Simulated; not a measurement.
AlIn3As4 as one 8-atom ordering (R3m) on the zincblende lattice, relaxed with r2SCAN. The symmetry is R3m (No. 160, trigonal); conventional cell a = 4.242 Å, c = 41.601 Å, 27.02 Å³ an atom. Al is surrounded by 4 As at 2.45–2.55 Å; In is surrounded by 4 As at 2.62–2.65 Å; In is surrounded by 4 As at 2.62–2.64 Å; In is surrounded by 4 As at 2.62–2.63 Å; As is surrounded by 3 Al at 2.55 Å and 1 In at 2.65 Å; As is surrounded by 4 In at 2.62–2.64 Å; As is surrounded by 4 In at 2.62–2.63 Å; As is surrounded by 1 Al at 2.45 Å and 3 In at 2.62 Å.

3 runs of the program on this cell differ in the functional (and in the settings that go with it). Levels are in eV from each run's valence top; v1 is the last filled band, c1 the first empty one.

Run A, mean stress +2.0 GPa (compression positive):

| point | v5 | v3 | v1 | c1 | c2 | c3 |
| --- | --- | --- | --- | --- | --- | --- |
| Γ | -0.46 | -0.18 | 0.00 | 0.05 | 1.03 | 1.36 |
| T | -0.74 | -0.29 | -0.10 | 0.91 | 1.24 | 1.29 |
| H₂ | -3.05 | -2.00 | -1.71 | 2.29 | 2.43 | 3.03 |
| L | -2.03 | -1.86 | -1.17 | 1.48 | 1.94 | 2.03 |

Run B, mean stress 0.0 GPa (compression positive):

| point | v5 | v3 | v1 | c1 | c2 | c3 |
| --- | --- | --- | --- | --- | --- | --- |
| Γ | -0.48 | -0.17 | 0.00 | 0.52 | 1.42 | 1.75 |
| T | -0.76 | -0.30 | -0.10 | 1.31 | 1.62 | 1.66 |
| H₂ | -3.12 | -2.05 | -1.76 | 2.62 | 2.75 | 3.38 |
| L | -2.09 | -1.88 | -1.20 | 1.80 | 2.29 | 2.32 |

Run C, mean stress +0.1 GPa (compression positive):

| point | v5 | v3 | v1 | c1 | c2 | c3 |
| --- | --- | --- | --- | --- | --- | --- |
| Γ | -0.50 | -0.15 | 0.00 | 0.81 | 1.73 | 2.10 |
| T | -0.80 | -0.32 | -0.10 | 1.62 | 1.95 | 2.02 |
| H₂ | -3.30 | -2.15 | -1.84 | 2.98 | 3.11 | 3.79 |
| L | -2.22 | -1.96 | -1.27 | 2.11 | 2.63 | 2.66 |

Q: Match the runs to PBE, r2SCAN, HSE06.

A: A is PBE, B is r2SCAN, C is HSE06. In order of the gap: PBE 0.05, r2SCAN 0.52, HSE06 0.81 eV.

All values are calculated for a non-magnetic cell, which may be hypothetical.

No spin-orbit coupling is included; it can move band edges with weight on the heavy atoms by tenths of an eV.

The program warns that its thresholds are loose for a hybrid's stress.

Gaps or overlaps of about a tenth of an eV are at the limit of these meshes: between the points read a gap can be smaller or closed.

Wall-clock times with 8 atoms in the input: PBE band structure, 49 s; PBE relaxation, 71 s; r2SCAN single point, 72 s; r2SCAN relaxation, 2.6 min; HSE06 single point, 7 min. They ran on 4 threads of Arm Neoverse V1. Launch command: `dft run input.yaml --threads 4 --pin off --max-ram 6451MiB --backend cpu --events-out ev --progress --plain --runs-dir out`. The times give a sense of scale, and aren't a controlled comparison. The hosts were shared with other jobs. The program was a development build.
